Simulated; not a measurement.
A relaxation of cell and atoms of an ordered 8-atom cell of Al4Sb3N on the zincblende lattice (I-42m) with the program, at the level r2SCAN. The starting cell comes from a relaxation with PBE.

The input:
```yaml
crystal:
  lattice:
    - [-2.8952015356, 2.8952015356, 5.5757808635]
    - [2.8952015356, -2.8952015356, 5.5757808635]
    - [2.8952015356, 2.8952015356, -5.5757808635]
  atoms:
    - { symbol: "N", position: [0.0, 0.0, 0.0] }
    - { symbol: Al, position: [0.7025810033, 0.7025810033, 0.61390989] }
    - { symbol: Sb, position: [0.25, 0.75, 0.5] }
    - { symbol: Al, position: [0.9113288867, 0.2974189967, 0.0] }
    - { symbol: Sb, position: [0.5, 0.5, 0.0] }
    - { symbol: Al, position: [0.0886711133, 0.0886711133, 0.38609011] }
    - { symbol: Sb, position: [0.75, 0.25, 0.5] }
    - { symbol: Al, position: [0.2974189967, 0.9113288867, 0.0] }
kpoints:
  mp_grid: { grid: [6, 6, 6] }
hamiltonian:
  xc: r2scan
scf:
  occupations: { method: fermi_dirac, width: 0.02 }
relax:
  f_tol: 0.005
  cell: {}
```

Run as `dft run input.yaml --threads 4 --pin off --max-ram 6451MiB --backend cpu --events-out ev --progress --plain --runs-dir out`. It took 53 s on 4 threads of Arm Neoverse V1, on a shared host; peak host memory 1.2 GiB.

Main lines of the log:
```
Functional definition: r2SCAN
Crystal: 8 atoms, lattice volume = 186.949 Å³
Basis set: ecut = 500 eV, 4813 PW (Γ)
Bands: 39, of which v1, the nominal top of the filled ones, is band 31 counted from 1 (30 counted from 0)
Symmetry: 8 space group operations
Space group: I-42m (ITA 121)
k-points: 30 of 216 (time reversal used)
preconditioner: auto → Resta (q_TF=auto, 2.270 Å⁻¹)  ε∞=4.5  [insulator: Δε(μ)=0.378 eV  σ=0.020 eV  ℏωp=14.9 eV]
relax step 1: F+E_penalty+E_count = -22046.82904655 eV  max|allowed force component| = 3.666e-2 eV/Å  Δτ_max = 0.0000 Å  P = -1.475 GPa  Ω = 186.949 Å³
relax step 2: F+E_penalty+E_count = -22046.83257266 eV  max|allowed force component| = 1.416e-1 eV/Å  Δτ_max = 0.0186 Å  P = +1.142 GPa  Ω = 180.499 Å³
relax step 3: F+E_penalty+E_count = -22046.84748168 eV  max|allowed force component| = 1.942e-2 eV/Å  Δτ_max = 0.0120 Å  P = -0.109 GPa  Ω = 183.439 Å³
relax step 4: F+E_penalty+E_count = -22046.84767017 eV  max|allowed force component| = 7.964e-3 eV/Å  Δτ_max = 0.0013 Å  P = -0.036 GPa  Ω = 183.272 Å³
relax step 5: F+E_penalty+E_count = -22046.84770718 eV  max|allowed force component| = 1.276e-3 eV/Å  Δτ_max = 0.0008 Å  P = +0.002 GPa  Ω = 183.185 Å³
relax step 6: F+E_penalty+E_count = -22046.84745316 eV  max|allowed force component| = 1.292e-3 eV/Å  Δτ_max = 0.0000 Å  P = +0.002 GPa  Ω = 183.185 Å³  (SCF on a basis re-selected at this cell)
Free energy (F): -22046.847453 eV
Fermi energy:    7.297452 eV
--- Forces (eV/Å), atoms counted from 1 ---
  atom   1  N       0.00000      0.00000      0.00000
  atom   2  Al      0.00005      0.00005    -0.00129
  atom   3  Sb      0.00000      0.00000      0.00000
  atom   4  Al    -0.00005      0.00005      0.00129
  atom   5  Sb      0.00000      0.00000      0.00000
  atom   6  Al    -0.00005    -0.00005    -0.00129
  atom   7  Sb      0.00000      0.00000      0.00000
  atom   8  Al      0.00005    -0.00005      0.00129
--- Stress (GPa, compression-positive) ---
        0.003015       0.000000       0.000000
        0.000000       0.003015       0.000000
        0.000000       0.000000      -0.000172
  P = ⅓ Tr σ = 0.0020 GPa (0.020 kbar)
--- Relaxed structure (5 steps of the walk, 5 accepted, 1 SCFs on fresh bases) ---
  F+E_penalty+E_count = -22046.84745316 eV   max|allowed force component| = 1.292e-3 eV/Å
  cell:  # Å, volume = 183.1849 Å³
    - [-2.872023, 2.872023, 5.552055]
    - [2.872023, -2.872023, 5.552055]
    - [2.872023, 2.872023, -5.552055]
  atoms:
    - { symbol: N, position: [0.000000, 0.000000, 0.000000] }
    - { symbol: Al, position: [0.701900, 0.701900, 0.612837] }
    - { symbol: Sb, position: [0.250000, 0.750000, 0.500000] }
    - { symbol: Al, position: [0.910937, 0.298100, 0.000000] }
    - { symbol: Sb, position: [0.500000, 0.500000, 0.000000] }
    - { symbol: Al, position: [0.089063, 0.089063, 0.387163] }
    - { symbol: Sb, position: [0.750000, 0.250000, 0.500000] }
    - { symbol: Al, position: [0.298100, 0.910937, 0.000000] }
```

The walk took 5 steps, besides SCFs solved again on a fresh basis, and changed the volume by -2.0 %. The last SCF, on a fresh basis, lies 2.3 meV an atom below the first. At the end: space group I-42m (No. 121), tetragonal; a = 5.744 Å, c = 11.104 Å in the conventional setting, 22.90 Å³ an atom. N has 4 Al at 1.95 Å; Al has 1 N at 1.95 Å and 3 Sb at 2.64–2.75 Å; Sb has 4 Al at 2.64 Å; Sb has 4 Al at 2.75 Å.

No spin polarisation. The prototype was imposed, so other structures may be more stable.
